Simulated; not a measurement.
Computed with DFT PBE, scalar-relativistic, plane waves, PAW. All cells share a 420 eV cutoff and Γ-centred k meshes spaced at most about 0.3 Å⁻¹ (about 0.25 or finer for metals, 2π included). No spin polarisation in the final relaxations.

These are static total energies at zero pressure. All come from trial cells, and lower structures may exist.

Problem. Which of these relaxed structures of SiNi3Mo2 is the lowest in energy?
A.

Space group R-3m:H (No. 166). a = 3.876 Å, b = 3.876 Å, c = 18.365 Å, α = 90.00°, β = 90.00°, γ = 120.00°
| atom | site | symmetry | x | y | z |
| --- | --- | --- | --- | --- | --- |
| Si | 3b | -3m | 0.6667 | 0.3333 | 0.8333 |
| Ni | 6c | 3m | 0.3333 | 0.6667 | 0.7995 |
| Ni | 3a | -3m | 0.0000 | 0.0000 | 0.0000 |
| Mo | 6c | 3m | 0.0000 | 0.0000 | 0.7263 |

B.

Space group P-1 (No. 2). a = 4.022 Å, b = 6.307 Å, c = 6.719 Å, α = 98.68°, β = 92.71°, γ = 107.08°
| atom | site | symmetry | x | y | z |
| --- | --- | --- | --- | --- | --- |
| Si | 1b | -1 | 0.0000 | 0.0000 | 0.5000 |
| Si | 1d | -1 | 0.5000 | 0.0000 | 0.0000 |
| Ni | 2i | 1 | 0.5550 | 0.1042 | 0.6788 |
| Ni | 2i | 1 | 0.0302 | 0.0871 | 0.1839 |
| Ni | 2i | 1 | 0.2081 | 0.4985 | 0.2848 |
| Mo | 2i | 1 | 0.6439 | 0.3275 | 0.3634 |
| Mo | 2i | 1 | 0.2276 | 0.3588 | 0.9129 |

Solution. B. It has space group P-1 (No. 2); the next, A, with space group R-3m (No. 166), lies 24 meV/atom higher. Counting Mo or Ni atoms around Si (for each partner element, those within 1.25 times its shortest distance or 1.15 times the sum of covalent radii, where it is the nearest in units of that sum or under 1.3; a plus sign parts groups by distance over the sum of covalent radii; a slash parts the counts of unlike sites), the lowest has Si 12/6+6 and the next has Si 6+6.

Trial moments died out on the coarse mesh in P-1 and R-3m; another magnetic start might hold. Cells relaxed within their symmetry can be saddle points. The P-1 cell of SiNi3Mo2 came from shaking the R-3m one. Some structure types and database cells were kept out of the candidates from the start, so a known form may be missing.

Wall times with 6 to 12 atoms in the input, where recorded: PBE single point (3 runs), 8.3 to 53 s each; PBE cell relaxation (2 runs), 85 s to 4.7 min each. They ran on 4 threads of Arm Neoverse V2. Launch command: `dft run input.yaml --threads 4 --pin off --max-ram 8192MiB --backend cpu --events-out ev --progress --plain --runs-dir out`. The times give a sense of scale, and aren't a controlled comparison. The hosts were shared with other jobs. The program was a development build.
